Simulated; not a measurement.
## Li₃As and its competing phases

Theory: DFT PBE, scalar-relativistic, plane waves, PAW. All cells share a 420 eV cutoff and Γ-centred k meshes spaced about 0.3 Å⁻¹ or finer (0.25 for metals, 2π included). No spin polarisation.

Formation energies are uncorrected and refer to the elements' standard structures at the same level.

These are static total energies at zero pressure. The reference form of As is held partly by dispersion forces, which this level lacks.

The competitors are the elements and 2 reference phases of this chemical system (from databases or known types: Li3As, LiAs), relaxed at the same level; other known phases may be missing.

The candidate was reached from: Sm3Sc type (I4/mmm), changed on relaxing.

```
Li As
1.0
     0.00000    3.06554    3.06554
     3.06554    0.00000    3.06554
     3.06554    3.06554    0.00000
Li As
3 1
Direct
  0.75000 0.75000 0.75000
  0.25000 0.25000 0.25000
  0.50000 0.50000 0.50000
  0.00000 0.00000 0.00000
```

Question: Is it stable, and against what?

Answer: Not the lowest form: another structure of the same formula lies lower. Its formation energy is -0.700 eV/atom. The lowest competing phase at this composition is this:

```
phase         space group  source  share of atoms  ΔE_f (eV/atom)
Li3As  P6_3/mmc (No. 194)     COD          1.0000          -0.723
```

The candidate lies 23 meV/atom above this phase. The candidate matches no cell in the subsets of the Crystallography Open Database and the Materials Project at hand. That margin is within the range where metastable phases are often made. Phonons aren't part of this comparison. It has the BiF3 (D0_3) type.
